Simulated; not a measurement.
**Two self-consistent states of GdTiGe**

Aim: solve GdTiGe (a cell made from a known one by a point change) from each of its saved states, at one geometry and mesh, and see which is lowest and how they differ.

Computed, not measured: unnamed code, DFT, PBE, plane waves, PAW.

## 1. Geometry

Cell: a = 4.091 Å, b = 4.197 Å, c = 8.170 Å, α = 77.47°, β = 75.32°, γ = 90.23°. First neighbours, in Å: Gd1: 5 Ge at 2.84 to 3.05, 2 Ti at 3.08 to 3.26, 2 Gd at 3.19 to 3.31; Ti2: 5 Ge at 2.87 to 2.98; Ge3: 3 Gd at 2.90 to 3.13, 6 Ti at 2.92 to 3.18; Ge4: 6 Gd at 2.84 to 3.13, 3 Ti at 2.87 to 3.00; Gd5: 4 Ge at 2.85 to 3.13, 6 Ti at 2.89 to 3.42, 2 Gd at 3.19 to 3.31; Ti6: 6 Gd at 2.89 to 3.26, 4 Ge at 2.97 to 3.18.

The coordinates stand in the input below.

The states: A, Gd1 up, Ti2 up, Gd5 up, Ti6 up (collinear spin); B, no atom with a moment over 0.3 μB (no spin polarisation). Each run reads its own saved solution as saved_state.

## 2. Run from state A

Contents of input.yaml:

```yaml
crystal:
  lattice:
    - [-0.008249, 4.090884, -0.008777]
    - [4.196181, -0.008249, 0.085089]
    - [1.932464, 2.057977, -7.666681]
  atoms:
    - { symbol: Gd, position: [0.360703, 0.334583, 0.334988] }
    - { symbol: Ti, position: [0.669505, 0.63759, 0.664318] }
    - { symbol: Ge, position: [0.146277, 0.125915, 0.711064] }
    - { symbol: Ge, position: [0.886857, 0.880785, 0.295565] }
    - { symbol: Gd, position: [0.48043, 0.993802, 0.013626] }
    - { symbol: Ti, position: [0.98514, 0.492898, 0.021008] }
kpoints:
  mp_grid: { grid: [5, 5, 3], shift: [0.5, 0.0, 0.0] }
magnetization:
  spin_polarized: true
scf:
  occupations: { method: fermi_dirac }
  lower_state_search: "off"
  max_iter: 200
hamiltonian:
  pseudopotentials: { kind: paw }
  xc: pbe
basis:
  ecutwfc: 420
  fft_grid_basis: typed
output:
  forces: true
  stress: true
  eigenvalues: true
  populations: true
  elf: true
  write_potential: true
  volumetric_format: npy
  dos:
    e_range: [-12, 8]
    de: 0.05
    projected: { site_lists: { Gd: [Gd], Ge: [Ge], Ti: [Ti] } }
checkpoint:
  read: saved_state
```

Standard output, shortened:

```text
Warning: checkpoint.read: basis.xc_grid differs: saved 1, current 2 (points along each axis for each point of the dense box; where the key is left out runs that use forces, runs that use the stress, dielectric runs by a finite field, finite-displacement phonons, runs of [...]
Warning: RAYON_NUM_THREADS=1 ignored (pool sized by the plan → 1); use --threads N
Gd: projections on atomic orbitals take those of the free atom [Kr 4d10] 4f7 5s2 5p6 5d1 6s2, of charge +0.00 (hamiltonian.pseudopotentials.projection_atoms); the dataset's partial waves leave at most 2.5e-4 of an orbital's norm unspanned inside its sphere
[...]
Pseudopotentials: kind: paw
Pseudopotential: Gd, paw, valence charge 18, recommended cutoff 420 eV (normal), Gd.paw
Pseudopotential: Ti, paw, valence charge 12, recommended cutoff 420 eV (normal), Ti.paw
Pseudopotential: Ge, paw, valence charge 14, recommended cutoff 420 eV (normal), Ge.paw
Functional definition: PBE
[...]
Crystal: 6 atoms, lattice volume = 132.205 Å³
Basis set: ecut = 420 eV, 2579 PW (Γ), exchange–correlation on 60×60×120 points (8 copies of the dense FFT grid, shifted against one another)
Bands: 56, of which v1, the nominal top of the filled ones, is band 44 counted from 1 (43 counted from 0)
Symmetry: 1 space group operations
Space group: P1 (ITA 1), of the structure as read, at distance tolerance 5.1e-5 Å
k-points: 38 of 75 (time reversal used)
[...]
SCF converged after 8 iterations
Magnetization: 16.9119 μB (52.4559 up, 35.5441 down)
Absolute magnetization: 17.2142 μB (∫|ρ↑−ρ↓|, with the PAW one-centre terms)
Spin contamination: 0.0786 ħ² per cell (⟨S²⟩ above its minimum at these occupations)
Per-site moments (μB) at R_I (Å): [(7.035080491011319, 1.169772968669989), (0.7845814377350285, 1.1818883205328858), (-0.06906020650698105, 1.1981604274272195), (-0.06374388972489664, 1.169772968669989), (7.149503363660349, 1.1746273961483853), (0.9566506927627062, 1.1939403220607387)]
Free energy (F): -32255.447623 eV
[...]
E sigma→0 (E₀):  -32255.346432 eV
Entropy (-TS):   -0.202382 eV (-33.730 meV/atom)
Fermi energy:    12.526323 eV
[...]
--- Forces (eV/Å), atoms counted from 1 ---
  atom   1  Gd     0.86167287    -0.01865314    -1.95584558
  atom   2  Ti     0.29235370    -0.01095594     0.13450320
  atom   3  Ge    -0.00973211    -0.08247987    -0.87259423
  atom   4  Ge    -0.89804881    -0.64384413     0.09616412
  atom   5  Gd    -0.15633253     0.61355280     1.46540078
  atom   6  Ti    -0.08990586     0.14240295     1.13231854
[...]
--- Stress (GPa, compression-positive) ---
       -1.447604       0.352907      -1.590665
        0.352906       1.551726       1.220002
       -1.590660       1.219999      -0.397298
  P = ⅓ Tr σ = -0.0977 GPa (-0.977 kbar)
--- Band table (eV; the first three rows and the last of 76) ---
[...]
--- Löwdin populations: 6 sites ---
  site symbol       q [e]    m [muB]
     0     Gd     17.8338     7.3591
     1     Ti     11.2005     1.0133
     2     Ge     14.6482    -0.1255
     3     Ge     14.4743    -0.1060
     4     Gd     18.2327     7.5654
     5     Ti     11.3894     1.1552
  spilling = 0.002513 (of n_electrons = 88.000000)
```

Wall time 50 s (1 thread of an x86-64 CPU, shared host); peak memory 0.9 GiB.

## 3. What state A looks like

States per cell by energy window, from dos.tsv and pdos.tsv (tetrahedra; eV from the Fermi level):

| from | to | total | up | down | Gd d | Gd f | Ge s | Ge p | Ti d |
| --- | --- | --- | --- | --- | --- | --- | --- | --- | --- |
| -8.0 | -7.0 | 2.61 | 1.20 | 1.41 | 0.37 | 0.01 | 1.81 | 0.03 | 0.12 |
| -7.0 | -6.0 | 0.00 | 0.00 | 0.00 | 0.00 | 0.00 | 0.00 | 0.00 | 0.00 |
| -6.0 | -5.0 | 0.00 | 0.00 | 0.00 | 0.00 | 0.00 | 0.00 | 0.00 | 0.00 |
| -5.0 | -4.0 | 8.35 | 8.35 | 0.00 | 0.04 | 8.11 | 0.01 | 0.10 | 0.03 |
| -4.0 | -3.0 | 8.05 | 7.18 | 0.87 | 0.44 | 5.76 | 0.05 | 0.95 | 0.20 |
| -3.0 | -2.0 | 3.31 | 1.56 | 1.75 | 0.74 | 0.05 | 0.07 | 1.44 | 0.46 |
| -2.0 | -1.0 | 6.73 | 3.88 | 2.85 | 1.69 | 0.11 | 0.04 | 2.68 | 1.79 |
| -1.0 | 0.0 | 5.39 | 3.56 | 1.82 | 1.32 | 0.11 | 0.02 | 0.76 | 2.84 |
| 0.0 | 1.0 | 9.68 | 2.80 | 6.88 | 1.36 | 3.29 | 0.03 | 0.34 | 4.28 |
| 1.0 | 2.0 | 17.11 | 3.44 | 13.65 | 1.39 | 10.04 | 0.10 | 0.42 | 4.72 |
| 2.0 | 3.0 | 5.51 | 2.29 | 3.22 | 1.45 | 0.29 | 0.12 | 0.56 | 2.71 |
| 3.0 | 4.0 | 5.09 | 2.75 | 2.34 | 2.26 | 0.07 | 0.14 | 0.59 | 1.35 |

By element, from the tables in the log (a charge is positive for electrons lost): Löwdin charges also hold the electrons that the projection spills.

| element | atoms | Löwdin charge (e) | sphere moment, size (μB) |
| --- | --- | --- | --- |
| Gd | 2 | -0.23 to +0.17 | 7.04 to 7.15 |
| Ti | 2 | +0.61 to +0.80 | 0.79 to 0.96 |
| Ge | 2 | -0.65 to -0.47 | 0.06 to 0.07 |

Löwdin charges rest on a small set of atomic orbitals that misses 0.3 % of the electrons, so they need not add up to the cell's charge and can differ from Bader's even in sign.

The main site moments: Gd1 up, Ti2 up, Gd5 up, Ti6 up.

## 4. State B: the run

Changes to input.yaml since step 2:

```diff
@@ -15,3 +15,3 @@
 magnetization:
-  spin_polarized: true
+  spin_polarized: false
 scf:
```

Standard output, shortened:

```text
Warning: checkpoint.read: basis.xc_grid differs: saved 1, current 2 (points along each axis for each point of the dense box; where the key is left out runs that use forces, runs that use the stress, dielectric runs by a finite field, finite-displacement phonons, runs of [...]
Warning: RAYON_NUM_THREADS=1 ignored (pool sized by the plan → 1); use --threads N
Gd: projections on atomic orbitals take those of the free atom [Kr 4d10] 4f7 5s2 5p6 5d1 6s2, of charge +0.00 (hamiltonian.pseudopotentials.projection_atoms); the dataset's partial waves leave at most 2.5e-4 of an orbital's norm unspanned inside its sphere
band count auto-derived: 56 (N_el = 88.0; filled up to band 44; 53 by the electrons, moments and atoms)
[...]
Pseudopotentials: kind: paw
Pseudopotential: Gd, paw, valence charge 18, recommended cutoff 420 eV (normal), Gd.paw
Pseudopotential: Ti, paw, valence charge 12, recommended cutoff 420 eV (normal), Ti.paw
Pseudopotential: Ge, paw, valence charge 14, recommended cutoff 420 eV (normal), Ge.paw
Functional definition: PBE
[...]
SCF converged after 20 iterations
Free energy (F): -32241.649441 eV
[...]
E sigma→0 (E₀):  -32240.870398 eV
Entropy (-TS):   -1.558087 eV (-259.681 meV/atom)
Fermi energy:    12.284686 eV
[...]
--- Forces (eV/Å), atoms counted from 1 ---
  atom   1  Gd     0.67084909    -0.04894438    -0.89050267
  atom   2  Ti     0.22306192     0.00613618    -0.05696476
  atom   3  Ge    -0.00059658    -0.09857308    -0.86175210
  atom   4  Ge    -0.80352118    -0.59446942     0.08299240
  atom   5  Gd    -0.06623480     0.50715441     0.84600406
  atom   6  Ti    -0.02353931     0.22869619     0.88008477
[...]
--- Stress (GPa, compression-positive) ---
       -6.269658       0.211686      -1.101696
        0.211689      -0.943721       1.170977
       -1.101699       1.170967      -4.614230
  P = ⅓ Tr σ = -3.9425 GPa (-39.425 kbar)
--- Band table (eV; the first three rows and the last of 38) ---
[...]
--- Löwdin populations: 6 sites ---
  site symbol       q [e]
     0     Gd     17.9004
     1     Ti     11.1972
     2     Ge     14.5996
     3     Ge     14.3922
     4     Gd     18.2876
     5     Ti     11.3623
  spilling = 0.002963 (of n_electrons = 88.000000)
```

Wall time 27 s (1 thread of an x86-64 CPU, shared host); peak memory 0.65 GiB.

## 5. State B: levels and charges

Counts of states in windows (eV from the Fermi level; tetrahedra), total and projected:

| from | to | total | Gd d | Gd f | Ge s | Ge p | Ti d |
| --- | --- | --- | --- | --- | --- | --- | --- |
| -8.0 | -7.0 | 3.12 | 0.42 | 0.01 | 2.15 | 0.03 | 0.13 |
| -7.0 | -6.0 | 0.00 | 0.00 | 0.00 | 0.00 | 0.00 | 0.00 |
| -6.0 | -5.0 | 0.00 | 0.00 | 0.00 | 0.00 | 0.00 | 0.00 |
| -5.0 | -4.0 | 0.00 | 0.00 | 0.00 | 0.00 | 0.00 | 0.00 |
| -4.0 | -3.0 | 1.90 | 0.31 | 0.01 | 0.05 | 0.83 | 0.16 |
| -3.0 | -2.0 | 3.51 | 0.68 | 0.05 | 0.07 | 1.57 | 0.50 |
| -2.0 | -1.0 | 6.14 | 1.25 | 0.41 | 0.04 | 2.56 | 1.52 |
| -1.0 | 0.0 | 19.61 | 1.25 | 13.87 | 0.02 | 0.79 | 3.17 |

The bands computed are complete only to about 1.1 eV above the Fermi level.

Gathered by element (positive charge: electrons given up): Löwdin charges also hold the electrons that the projection spills.

| element | atoms | Löwdin charge (e) |
| --- | --- | --- |
| Gd | 2 | -0.29 to +0.10 |
| Ti | 2 | +0.64 to +0.80 |
| Ge | 2 | -0.60 to -0.39 |

Löwdin charges rest on a small set of atomic orbitals that misses 0.3 % of the electrons, so they need not add up to the cell's charge and can differ from Bader's even in sign.

## 6. Comparison

| state | free energy (meV/atom) | largest site moment (μB) | size of the net moment (μB/cell) | gap (eV) | pressure (GPa) | largest force (eV/Å) | SCF cycles |
| --- | --- | --- | --- | --- | --- | --- | --- |
| A | 0.0 | 7.15 | 16.91 | metal | -0.1 | 2.14 | 8 |
| B | 2299.7 | – | – | metal | -3.9 | 1.12 | 20 |

**Reading.** State A wins by 2299.7 meV per atom over B. The atoms are far from rest (forces to 2.1 eV/Å), so order and character hold for this geometry alone. At the same volume their pressures differ by 3.8 GPa. Not all runs allow spin: where it is off, the gap in energy is mostly the cost of forbidding moments, not two ends of one search.

Caveats: an open f shell without a U or exact exchange, whose levels then sit too near the Fermi level; the k mesh is coarse for a cell without a gap; open f shell without moments.
